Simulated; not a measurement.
# Ta$_{2}$Si: relaxed-ion elastic tensor

Theory: DFT PBE, scalar-relativistic, plane waves, PAW. Cutoff 420 eV, 8×8×8 k-points (Γ-centred), Gaussian smearing of 0.10 eV. No spin polarisation.

The cell, relaxed at this level:
```
CELL_PARAMETERS angstrom
-3.09579 3.09579 2.54253
3.09579 -3.09579 2.54253
3.09579 3.09579 -2.54253
ATOMIC_POSITIONS crystal
Ta 0.16352 0.66352 0.82705
Ta 0.66352 0.83648 0.50000
Ta 0.83648 0.33648 0.17295
Ta 0.33648 0.16352 0.50000
Si 0.25000 0.25000 0.00000
Si 0.75000 0.75000 0.00000
```

The cell was found from a proposed guess, not taken from experiment. In a metal, frequencies and elastic constants depend on the k mesh and the smearing, soft modes and shear constants most. Spin–orbit coupling is left out, which matters for heavy elements.

(1) Give the relaxed-ion elastic constants (GPa, Voigt order xx yy zz yz xz xy, on the Cartesian axes of the cell above).

(2) Is the crystal stable against homogeneous strain?

(3) And the moduli of a polycrystal (Hill averages)?

## Answers

(1)
```
328.9 161.9 161.0   0.0   0.0   0.0
161.9 328.9 161.0   0.0   0.0   0.0
161.4 161.4 307.0   0.0   0.0   0.0
  0.0   0.0   0.0 129.9   0.0   0.0
  0.0   0.0   0.0   0.0 129.9   0.0
  0.0   0.0   0.0   0.0   0.0 125.5
```

(2) Yes: the least eigenvalue of the tensor is 125.6 GPa.

(3) B = 215 GPa, G = 106 GPa, E = 274 GPa, ν = 0.29.

Cost: the PBE elastic-constant run behind this (6 atoms in its input) needed 19 min on one thread of Intel Xeon at 2.5 GHz (Skylake/Cascade Lake), with a peak memory of 0.72 GiB. Launch command: `dft run input.yaml --threads 1 --pin off --max-ram 2560MiB --backend cpu --events-out ev --progress --plain --runs-dir out`. The host was shared with other jobs. The program was a development build.
